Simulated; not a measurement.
A 15-atom cell of Y2Lu4O9 built on the B-type structure, 15 atoms and 176 valence electrons in a cell of about 197 Å³, was run 8 times in a plane-wave code, each time on 1 × NVIDIA H100 80GB HBM3 with 2 threads of AMD EPYC 7R13 Processor (Zen 3), with other jobs on the host. The times are single readings and vary with the host's load.

```tsv
run	k mesh	irreducible k	cutoff (eV)	plane waves	bands	SCF iterations	wall time	peak host memory (GiB)
relaxation, PBE	8×8×4	78	420	3947	106	72	5.1 min	1.2
relaxation, r2SCAN	8×8×4	78	500	5011	106	58	4.9 min	1.2
bands, PBE	8×8×4	78	420	3861	95	10	80 s	1.6
single point, r2SCAN	8×8×4	78	500	5011	95	10	23 s	1.3
single point, HSE06	4×4×2	14	420	3861	95	19	2.9 min	3.6
single point, PBE+SOC	8×8×4	78	420	3861	190	14	2 min	1.4
field response, r2SCAN	6×6×4	76	500	5011	106	22	6.9 min	9.5
single point, PBE0	4×4×2	14	420	3861	95	19	2.3 min	3.6
```

The slowest run (field response, r2SCAN) took about 18 times as long as the quickest (single point, r2SCAN).

Only the levels marked +SOC include spin-orbit coupling.
